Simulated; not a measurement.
# Random fluorite-type (Ti, Sn, Zr)O2 solid solution (96 atoms): where an added charge goes

Does an extra electron or hole in random fluorite-type (Ti, Sn, Zr)O2 solid solution (96 atoms) stay spread out, or do the atoms trap it?

Calculated with an electronic-structure code; Kohn-Sham DFT, PBE, PAW (set soft_1), plane waves; PAW set soft_1.

## (1) The system as given

The cell holds 96 atoms: 12 Zr, 64 O, 12 Ti and 8 Sn. Its edges and angles: a = 9.966 Å, b = 9.966 Å, c = 9.966 Å, α = 90.0°, β = 90.0°, γ = 90.0°. It derives from TiO2 and ZrO2 and SnO2. Fluorite-type lattice (a = 4.983 Å, the mean of the end members), 2 x 2 x 2 cells, metal sites filled at random with 12 Ti, 8 Sn, 12 Zr; every coordinate displaced by a Gaussian of 0.05 Å.

Limits known from the start: Sampling is at Γ alone, for a cell whose shortest periodic width is 10 Å.

## (2) Single point at the start

A single point comes first, to see the forces before anything moves.

Contents of input.yaml:

```yaml
crystal:
  lattice:
    - [9.966, 0.0, 0.0]
    - [0.0, 9.966, 0.0]
    - [0.0, 0.0, 9.966]
  atoms:
    - { symbol: Zr, position: [0.99996, 0.00238, 0.00328] }
    - { symbol: O, position: [0.12057, 0.11823, 0.11943] }
    - { symbol: O, position: [0.36837, 0.37677, 0.37143] }
    - { symbol: Ti, position: [0.9983, 0.2518, 0.24721] }
    - { symbol: O, position: [0.12329, 0.37012, 0.3686] }
    - { symbol: O, position: [0.37876, 0.12127, 0.12317] }
    - { symbol: Zr, position: [0.24426, 0.00261, 0.24186] }
    - { symbol: O, position: [0.37699, 0.11778, 0.37583] }
    - { symbol: O, position: [0.12418, 0.38137, 0.13028] }
    - { symbol: Sn, position: [0.24483, 0.2493, 0.99817] }
    - { symbol: O, position: [0.38087, 0.3739, 0.12713] }
    - { symbol: O, position: [0.12016, 0.13123, 0.37415] }
    - { symbol: Zr, position: [0.00808, 0.00134, 0.49779] }
    - { symbol: O, position: [0.12837, 0.12334, 0.62779] }
    - { symbol: O, position: [0.37498, 0.36733, 0.87575] }
    - { symbol: Ti, position: [0.99904, 0.2478, 0.74373] }
    - { symbol: O, position: [0.12035, 0.3741, 0.87011] }
    - { symbol: O, position: [0.38055, 0.12374, 0.62445] }
    - { symbol: Ti, position: [0.25559, 0.00336, 0.74598] }
    - { symbol: O, position: [0.37758, 0.12845, 0.87353] }
    - { symbol: O, position: [0.12658, 0.38317, 0.62458] }
    - { symbol: Zr, position: [0.24744, 0.25056, 0.50453] }
    - { symbol: O, position: [0.37344, 0.37967, 0.62089] }
    - { symbol: O, position: [0.12866, 0.12101, 0.87794] }
    - { symbol: Ti, position: [0.99631, 0.49989, 0.99621] }
    - { symbol: O, position: [0.12301, 0.62532, 0.12758] }
    - { symbol: O, position: [0.38248, 0.87429, 0.37157] }
    - { symbol: Sn, position: [0.00521, 0.75053, 0.24521] }
    - { symbol: O, position: [0.12113, 0.86969, 0.3666] }
    - { symbol: O, position: [0.37536, 0.61992, 0.12639] }
    - { symbol: Ti, position: [0.25517, 0.49943, 0.23677] }
    - { symbol: O, position: [0.37076, 0.62939, 0.36828] }
    - { symbol: O, position: [0.12862, 0.87116, 0.13947] }
    - { symbol: Zr, position: [0.2495, 0.75413, 0.9982] }
    - { symbol: O, position: [0.37027, 0.87896, 0.12582] }
    - { symbol: O, position: [0.12478, 0.6181, 0.3752] }
    - { symbol: Zr, position: [0.00886, 0.50678, 0.496] }
    - { symbol: O, position: [0.12992, 0.62316, 0.62363] }
    - { symbol: O, position: [0.37335, 0.88481, 0.86855] }
    - { symbol: Ti, position: [0.98629, 0.74268, 0.7505] }
    - { symbol: O, position: [0.12545, 0.86745, 0.87198] }
    - { symbol: O, position: [0.37951, 0.61853, 0.63313] }
    - { symbol: Zr, position: [0.25215, 0.49365, 0.74952] }
    - { symbol: O, position: [0.37327, 0.62356, 0.8756] }
    - { symbol: O, position: [0.12669, 0.8663, 0.63306] }
    - { symbol: Ti, position: [0.24399, 0.75077, 0.49616] }
    - { symbol: O, position: [0.38119, 0.87181, 0.61834] }
    - { symbol: O, position: [0.11423, 0.62131, 0.86862] }
    - { symbol: Sn, position: [0.49955, 0.99767, 0.00524] }
    - { symbol: O, position: [0.62649, 0.1198, 0.13286] }
    - { symbol: O, position: [0.8779, 0.38135, 0.36782] }
    - { symbol: Ti, position: [0.49463, 0.25597, 0.2453] }
    - { symbol: O, position: [0.62128, 0.37468, 0.37243] }
    - { symbol: O, position: [0.87642, 0.12375, 0.11874] }
    - { symbol: Zr, position: [0.75144, 0.99531, 0.24999] }
    - { symbol: O, position: [0.8689, 0.12556, 0.38291] }
    - { symbol: O, position: [0.63426, 0.37337, 0.12092] }
    - { symbol: Sn, position: [0.7428, 0.25125, 0.00104] }
    - { symbol: O, position: [0.86588, 0.37696, 0.12234] }
    - { symbol: O, position: [0.61693, 0.12224, 0.37974] }
    - { symbol: Sn, position: [0.49042, 0.99541, 0.50297] }
    - { symbol: O, position: [0.62252, 0.12285, 0.61973] }
    - { symbol: O, position: [0.87576, 0.38358, 0.8664] }
    - { symbol: Ti, position: [0.50103, 0.24507, 0.75489] }
    - { symbol: O, position: [0.62267, 0.37133, 0.87982] }
    - { symbol: O, position: [0.87323, 0.12114, 0.63263] }
    - { symbol: Zr, position: [0.73886, 0.99971, 0.74308] }
    - { symbol: O, position: [0.87528, 0.12584, 0.87148] }
    - { symbol: O, position: [0.62691, 0.37618, 0.6328] }
    - { symbol: Zr, position: [0.74674, 0.2482, 0.501] }
    - { symbol: O, position: [0.878, 0.37405, 0.6184] }
    - { symbol: O, position: [0.6339, 0.11887, 0.88077] }
    - { symbol: Ti, position: [0.50295, 0.49776, 0.99883] }
    - { symbol: O, position: [0.61939, 0.62424, 0.12341] }
    - { symbol: O, position: [0.87882, 0.87381, 0.36718] }
    - { symbol: Zr, position: [0.49736, 0.7503, 0.25046] }
    - { symbol: O, position: [0.62085, 0.86834, 0.36673] }
    - { symbol: O, position: [0.88096, 0.61535, 0.12202] }
    [... 12 atom lines left out ...]
    - { symbol: Ti, position: [0.75423, 0.49473, 0.74516] }
    - { symbol: O, position: [0.87174, 0.62765, 0.87836] }
    - { symbol: O, position: [0.63137, 0.87335, 0.62897] }
    - { symbol: Sn, position: [0.74938, 0.74643, 0.50747] }
    - { symbol: O, position: [0.87764, 0.87564, 0.62187] }
    - { symbol: O, position: [0.62269, 0.61694, 0.88534] }
kpoints:
  mp_grid: { grid: [1, 1, 1] }
hamiltonian:
  xc: pbe
  pseudopotentials: { kind: paw, paw: { folder: soft_1 } }
scf:
  occupations: { method: fermi_dirac, width: 0.05 }
output:
  forces: true
```

On the command line:

```console
> dft run input.yaml --threads 4 --pin off --max-ram 8192MiB --backend cpu --events-out ev --progress --plain --runs-dir out
```

Standard output:

```text
Engine: dft, aarch64-unknown-linux-gnu
Pseudopotentials: kind: paw
Pseudopotential: Zr, paw, valence charge 12, recommended cutoff 420 eV (normal), soft_1/Zr.paw
Pseudopotential: O, paw, valence charge 6, recommended cutoff 420 eV (normal), soft_1/O.paw
Pseudopotential: Ti, paw, valence charge 12, recommended cutoff 420 eV (normal), soft_1/Ti.paw
Pseudopotential: Sn, paw, valence charge 14, recommended cutoff 420 eV (normal), soft_1/Sn.paw
[... 5 lines on functional and potentials left out ...]
Crystal: 96 atoms, lattice volume = 989.835 Å³
Basis set: ecut = 420 eV, 19381 PW (Γ), exchange–correlation on 144×144×144 points (8 copies of the dense FFT grid, shifted against one another)
Bands: 488, of which v1, the nominal top of the filled ones, is band 392 counted from 1 (391 counted from 0)
Symmetry: 1 space group operations
Space group: P1 (ITA 1), of the structure as read, at distance tolerance 1.0e-4 Å
k-points: 1
[... 9 lines on functional and potentials left out ...]
Initial density: superposition of atomic densities (chi_scale 0.1, normalization cell, long waves kept (reshape's long-wave potential 0.34 eV rms))
Initial wavefunctions: pseudopotential atomic-orbital guess
Functional: x = pbe(κ = 0.804, μ = 0.219515), c = pbe(β = 0.066725)
SCF iter   1: F=—  HF=-164808.481883 eV  |F-HF|=—  |Δ(HF+E_count)|=         —  Δρ=7.71e-2  dr2=8.38e1  ethr=3.10e-3  ⟨swp⟩=5.0  Hψ=1553  notcnv=0  defer=38
preconditioner: auto → Resta (q_TF=auto, 2.624 Å⁻¹)  ε∞=5.6  [insulator: Δε(μ)=1.227 eV  Ē_g=14.219 eV  σ=0.050 eV  W_gap=1.00  n_scr=304 (ndim 8)  ℏωp=30.4 eV  f_vac=0.000  D(μ)=0.00/eV (n_scr^D=0)  ε∞_Penn≈5.6]
SCF iter   2: F=—  HF=-164797.159039 eV  |F-HF|=—  |Δ(HF+E_count)|=    1.13e1  Δρ=4.10e-2  dr2=2.61e1  ethr=3.10e-3  ⟨swp⟩=2.0  Hψ=767  notcnv=0  defer=72
SCF iter   3: F=—  HF=-164793.070100 eV  |F-HF|=—  |Δ(HF+E_count)|=    4.09e0  Δρ=8.13e-3  dr2=8.79e-1  ethr=3.10e-3  ⟨swp⟩=3.0  Hψ=640  notcnv=0  defer=72
SCF iter   4: F=—  HF=-164793.152527 eV  |F-HF|=—  |Δ(HF+E_count)|=   8.24e-2  Δρ=3.18e-3  dr2=1.13e-1  ethr=1.12e-4  ⟨swp⟩=5.0  Hψ=783  notcnv=0  defer=67
SCF iter   5: F=—  HF=-164793.216481 eV  |F-HF|=—  |Δ(HF+E_count)|=   6.40e-2  Δρ=9.67e-4  dr2=1.01e-2  ethr=1.44e-5  ⟨swp⟩=2.0  Hψ=642  notcnv=0  defer=33
automatic band count: iteration 5 solves 454 bands in place of 488: the levels show a gap, and the empty bands left out lie too high to hold charge; the band table lists the bands solved (type scf.n_extra_bands for more)
SCF iter   6: F=—  HF=-164793.225718 eV  |F-HF|=—  |Δ(HF+E_count)|=   9.24e-3  Δρ=3.35e-4  dr2=1.01e-3  ethr=1.28e-6  ⟨swp⟩=2.0  Hψ=680  notcnv=0  defer=33
SCF iter   7: F=—  HF=-164793.226681 eV  |F-HF|=—  |Δ(HF+E_count)|=   9.63e-4  Δρ=1.02e-4  dr2=1.01e-4  ethr=1.29e-7  ⟨swp⟩=2.0  Hψ=691  notcnv=0  defer=33
SCF iter   8: F=—  HF=-164793.226767 eV  |F-HF|=—  |Δ(HF+E_count)|=   8.58e-5  Δρ=2.39e-5  dr2=4.76e-6  ethr=1.29e-8  ⟨swp⟩=2.0  Hψ=702  notcnv=0  defer=33
SCF iter   9: F=—  HF=-164793.228040 eV  |F-HF|=—  |Δ(HF+E_count)|=   1.27e-3  Δρ=7.92e-6  dr2=4.30e-7  ethr=6.07e-10  ⟨swp⟩=2.0  Hψ=822  notcnv=0  defer=33
SCF iter  10: F=-164793.228040 eV  HF=-164793.228040 eV  |F-HF|=6.14e-9  |Δ(HF+E_count)|=   3.09e-7  Δρ=2.30e-6  dr2=4.45e-8  ethr=1.28e-11  ⟨swp⟩=5.0  Hψ=1523  notcnv=0
SCF 1 converged in 10 iterations: F = -164793.228040 eV  dr2 = 4.45e-8
  greatest PAW one-centre occupation: 0.999 electrons in one spin orbital (limit 2), on the Ti atom at site 18 (counted from 0), in its partial waves of l = 0
SCF converged after 10 iterations
Free energy (F): -164793.228040 eV
Harris-Foulkes:  -164793.228040 eV  (|F-HF|=6.14e-9)
Internal energy: -164793.227859 eV  (E = F + TS)
E sigma→0 (E₀):  -164793.227949 eV
Entropy (-TS):   -0.000182 eV (-0.002 meV/atom)
Fermi energy:    12.599896 eV
--- Per-component energies (eV) ---
  E_band       = -2511.567103
  E_kinetic    = 19402.679028
  E_local      = -40867.609527  (includes V_loc(G=0)·N_el)
  E_nonlocal   = 6058.415158
  E_hartree    = 15980.865933
  E_xc         = -8890.796236
  E_vxc        = -10502.153169  (∫ρ·V_xc dr)
  E_paw        = -93440.110590  (= ΣΔE_a)
  E_vpaw       = -8564.679431  (= ΣTr[D̂ρ^β])
  E_aug_tail   = 0.050158  (compensation charges beyond the density's cutoff)
  E_ewald      = -63036.721782
  E_smearing   = -0.000182  (= −TS)
  E_closure    = 0.000000  (closes the sum)
  Σ components = -164793.228040   (vs F -164793.228040, Δ=0.00e0)
--- Forces (eV/Å), atoms counted from 1 ---
  atom   1  Zr    -0.98765031    -0.88403507    -2.11857140
  atom   2  O      0.74918232     1.94298222     1.30855129
  atom   3  O      1.25845003     0.37299368    -0.23314821
  atom   4  Ti    -0.58433609     1.25687320     0.76071400
  atom   5  O     -0.06940445    -0.27783172    -0.21946153
  atom   6  O     -0.46098467     1.75743157     0.19037030
  atom   7  Zr     1.37201358     0.33047473     1.97901302
  atom   8  O     -0.99428615     1.63312975    -0.56842150
  atom   9  O     -0.12887052    -0.55222774    -0.74311285
  atom  10  Sn     0.29096492     0.26696034    -0.21310819
  atom  11  O     -0.08819396    -0.00481158     0.24792225
  atom  12  O     -0.22256312    -0.51756864    -0.77988063
  atom  13  Zr    -1.31380518    -0.88082062     0.32239424
  atom  14  O     -0.02109719     0.27821385     0.81378289
[...]
atom  95  O      0.26001883    -1.19852730    -0.02967339
  atom  96  O     -0.42152280    -0.68594463    -1.59875248
  max |Σ_I F_I| component: 9.01e-5 eV/Å
```

Wall time 18 s (4 threads of Arm Neoverse V1, shared host); peak memory 1.7 GiB.

The r.m.s. force at the start is 1.0 eV/Å.

## (3) Relaxation

The atoms are relaxed in the fixed cell, aiming at the force tolerance of the input.

Contents of input.yaml:

```yaml
crystal:
  lattice:
    - [9.966, 0.0, 0.0]
    - [0.0, 9.966, 0.0]
    - [0.0, 0.0, 9.966]
  atoms:
    [... the 96 atom lines of step 2 ...]
kpoints:
  mp_grid: { grid: [1, 1, 1] }
hamiltonian:
  xc: pbe
  pseudopotentials: { kind: paw, paw: { folder: soft_1 } }
scf:
  occupations: { method: fermi_dirac, width: 0.05 }
output:
  forces: true
relax:
  f_tol: 0.05
  max_steps: 120
```

Standard output:

```text
[...]
Crystal: 96 atoms, lattice volume = 989.835 Å³
Basis set: ecut = 420 eV, 19381 PW (Γ), exchange–correlation on 144×144×144 points (8 copies of the dense FFT grid, shifted against one another)
Bands: 488, of which v1, the nominal top of the filled ones, is band 392 counted from 1 (391 counted from 0)
Symmetry: 1 space group operations
[...]
k-points: 1
[...]
SCF iter   1: F=—  HF=-164808.481883 eV  |F-HF|=—  |Δ(HF+E_count)|=         —  Δρ=7.71e-2  dr2=8.38e1  ethr=3.10e-3  ⟨swp⟩=5.0  Hψ=1553  notcnv=0  defer=38
[...]
SCF iter   8: F=-164793.228038 eV  HF=-164793.228037 eV  |F-HF|=8.95e-7  |Δ(HF+E_count)|=   8.00e-5  Δρ=2.45e-5  dr2=4.93e-6  ethr=7.97e-9  ⟨swp⟩=2.0  Hψ=1557  notcnv=0
SCF 1 converged in 8 iterations: F = -164793.228038 eV  dr2 = 4.93e-6
[...]
relax step   1: F+E_penalty+E_count = -164793.22803754 eV  Δ(F+E_penalty+E_count) = +0.000e0 eV  max|allowed force component| = 3.246e0 eV/Å  Δτ_max = 0.0000 Å  (8 SCF iters, dr2 threshold 6.25e-5 eV, accepted)
[...]
relax step   2: F+E_penalty+E_count = -164798.86366754 eV  Δ(F+E_penalty+E_count) = -5.636e0 eV  max|allowed force component| = 1.223e0 eV/Å  Δτ_max = 0.1894 Å  (8 SCF iters, dr2 threshold 1.00e-4 eV, accepted)
[...]
relax step   3: F+E_penalty+E_count = -164801.97109362 eV  Δ(F+E_penalty+E_count) = -3.107e0 eV  max|allowed force component| = 1.054e0 eV/Å  Δτ_max = 0.2000 Å  (8 SCF iters, dr2 threshold 9.35e-5 eV, accepted)
relax step   4: F+E_penalty+E_count = -164804.63805674 eV  Δ(F+E_penalty+E_count) = -2.667e0 eV  max|allowed force component| = 2.504e0 eV/Å  Δτ_max = 0.2000 Å  (9 SCF iters, dr2 threshold 1.00e-4 eV, accepted)
relax step   5: F+E_penalty+E_count = -164808.69882284 eV  Δ(F+E_penalty+E_count) = -4.061e0 eV  max|allowed force component| = 9.116e-1 eV/Å  Δτ_max = 0.2000 Å  (8 SCF iters, dr2 threshold 1.00e-4 eV, accepted)
relax step   6: F+E_penalty+E_count = -164810.38532788 eV  Δ(F+E_penalty+E_count) = -1.687e0 eV  max|allowed force component| = 3.290e-1 eV/Å  Δτ_max = 0.2000 Å  (8 SCF iters, dr2 threshold 1.00e-4 eV, accepted)
relax step   7: F+E_penalty+E_count = -164811.27696509 eV  Δ(F+E_penalty+E_count) = -8.916e-1 eV  max|allowed force component| = 3.004e-1 eV/Å  Δτ_max = 0.2000 Å  (9 SCF iters, dr2 threshold 1.41e-5 eV, accepted)
relax step   8: F+E_penalty+E_count = -164811.64319484 eV  Δ(F+E_penalty+E_count) = -3.662e-1 eV  max|allowed force component| = 2.585e-1 eV/Å  Δτ_max = 0.2000 Å  (9 SCF iters, dr2 threshold 1.17e-5 eV, accepted)
relax step   9: F+E_penalty+E_count = -164811.56423046 eV  Δ(F+E_penalty+E_count) = +7.896e-2 eV  max|allowed force component| = 6.666e-1 eV/Å  Δτ_max = 0.1958 Å  (8 SCF iters, dr2 threshold 4.95e-5 eV, rejected (line search))
relax step  10: F+E_penalty+E_count = -164811.76839662 eV  Δ(F+E_penalty+E_count) = -1.252e-1 eV  max|allowed force component| = 1.364e-1 eV/Å  Δτ_max = 0.0979 Å  (11 SCF iters, accepted)
relax step  11: F+E_penalty+E_count = -164811.83596472 eV  Δ(F+E_penalty+E_count) = -6.757e-2 eV  max|allowed force component| = 9.415e-2 eV/Å  Δτ_max = 0.1000 Å  (8 SCF iters, dr2 threshold 5.18e-6 eV, accepted)
relax step  12: F+E_penalty+E_count = -164811.86884308 eV  Δ(F+E_penalty+E_count) = -3.288e-2 eV  max|allowed force component| = 2.690e-1 eV/Å  Δτ_max = 0.1457 Å  (11 SCF iters, accepted)
relax step  13: F+E_penalty+E_count = -164811.84928947 eV  Δ(F+E_penalty+E_count) = +1.955e-2 eV  max|allowed force component| = 5.560e-1 eV/Å  Δτ_max = 0.1124 Å  (6 SCF iters, dr2 threshold 3.45e-5 eV, rejected (line search))
relax step  14: F+E_penalty+E_count = -164811.91329158 eV  Δ(F+E_penalty+E_count) = -4.445e-2 eV  max|allowed force component| = 1.047e-1 eV/Å  Δτ_max = 0.0562 Å  (10 SCF iters, accepted)
relax step  15: F+E_penalty+E_count = -164811.92504164 eV  Δ(F+E_penalty+E_count) = -1.175e-2 eV  max|allowed force component| = 5.292e-2 eV/Å  Δτ_max = 0.0824 Å  (10 SCF iters, accepted)
relax step  16: F+E_penalty+E_count = -164811.92620117 eV  Δ(F+E_penalty+E_count) = -1.160e-3 eV  max|allowed force component| = 8.014e-2 eV/Å  Δτ_max = 0.0102 Å  (9 SCF iters, accepted)
[...]
relax step  17: F+E_penalty+E_count = -164811.92966323 eV  Δ(F+E_penalty+E_count) = -3.462e-3 eV  max|allowed force component| = 3.509e-2 eV/Å  Δτ_max = 0.0291 Å  (9 SCF iters, accepted)
SCF converged after 9 iterations
Free energy (F): -164811.929663 eV
[...]
Internal energy: -164811.929663 eV  (E = F + TS)
E sigma→0 (E₀):  -164811.929663 eV
Fermi energy:    12.672548 eV
[...]
--- Forces (eV/Å), atoms counted from 1 ---
  atom   1  Zr    -0.00380430    -0.00434245    -0.00125500
  atom   2  O      0.00325027    -0.00230354     0.00348701
  atom   3  O      0.00726132     0.00764223     0.00106986
  atom   4  Ti     0.00277072     0.00489346    -0.00785097
  atom   5  O      0.00761705    -0.00636068     0.00281609
  atom   6  O     -0.00507762     0.00249137    -0.00223156
  atom   7  Zr    -0.01506534     0.00400027    -0.00834961
  atom   8  O     -0.00221259    -0.00928912     0.00774899
  atom   9  O     -0.00228093    -0.00118144     0.00850477
  atom  10  Sn     0.01081593     0.00497730     0.00229475
  atom  11  O      0.00490328    -0.00688046     0.01076551
  atom  12  O      0.00185901     0.00608196     0.00479812
  atom  13  Zr     0.00557261    -0.00118303     0.01138732
  atom  14  O      0.00083334     0.00862844    -0.01262094
[...]
atom  95  O     -0.00681177     0.00122362    -0.00143311
  atom  96  O     -0.00227864    -0.00071405    -0.00307304
  max |Σ_I F_I| component: 7.63e-5 eV/Å
--- Relaxed structure (17 steps of the walk, 15 accepted, 0 SCFs on fresh bases) ---
  F+E_penalty+E_count = -164811.92966323 eV   max|allowed force component| = 3.509e-2 eV/Å
  atoms:
    - { symbol: Zr, position: [1.007323, 0.000775433, -0.00302987] }
    - { symbol: O, position: [0.121680, 0.160725, 0.134416] }
    - { symbol: O, position: [0.334880, 0.423957, 0.405295] }
    - { symbol: Ti, position: [0.993559, 0.259981, 0.237089] }
[...]
- { symbol: O, position: [0.662900, 0.594489, 0.880528] }
```

It took 4.3 min on 4 threads; peak memory 1.7 GiB.

The relaxation converged after 17 steps, 18.7 eV below its start, with a largest force component of 0.035 eV/Å.

(Part 1 of 4 ends here.)

[Long decimals in the printed logs are rounded to 6 places.]

[Logs are printed without paths, hosts, clocks, repeated set-up lines and the standing remarks that a program may print on its own settings, such as how far it seeks lower states.]

[Hosts, paths, dates, database ids (printed as entryN), source tags and the programs' standing remarks are cut or masked in the printed files.]
